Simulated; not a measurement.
## fluorite-structured EuCl2

Computed with an electronic-structure code (plane waves, PAW, 420 eV cutoff): PBE+U (U_eff = 6 eV on Eu 4f), scalar-relativistic, collinear spin, 4×4×4 k-mesh, Gaussian smearing of 0.05 eV; PAW files: the program's generated set soft_2.

```
Eu Cl
1.0
     0.00000    3.51061    3.51061
     3.51061    0.00000    3.51061
     3.51061    3.51061    0.00000
Eu Cl
1 2
Direct
  0.00000 0.00000 0.00000
  0.25000 0.25000 0.25000
  0.75000 0.75000 0.75000
```

The cell came from substitution into a structure type; whether the compound takes it is for experiment to say.

Starting moments: Eu 7.6 μB on each such atom, all parallel.

The open shells were started in several ways at this geometry:
- carried from the relaxation
- from atoms, symmetry kept, no search for lower states
- from atoms, default search
- from atoms, wider search

(1) Do they end in different states?

Answer:

(1) No. All 4 end within 0.5 meV/atom, with a gap of 3.84 eV, spin moments Eu 6.90 μB and occupations Eu1 up: 1.00 1.00 1.00 1.00 1.00 1.00 1.00; Eu1 down: 0.00 0.00 0.00 0.00 0.00 0.00 0.01.

For elements this heavy, spin–orbit coupling would shift levels and gaps; it isn't included here. Site moments are of spin, integrated over atomic spheres.

Run times: 5 of the runs behind this (inputs of 3 atoms) took 2 to 20 s of wall time each (median 16 s), on 2 threads of Intel Xeon Platinum 8259CL (Skylake/Cascade Lake). Launch command: `dft run input.yaml --threads 2 --pin off --max-ram 2662MiB --backend cpu --events-out ev --progress --plain --runs-dir out`. The hosts were shared, and the program was a development build.
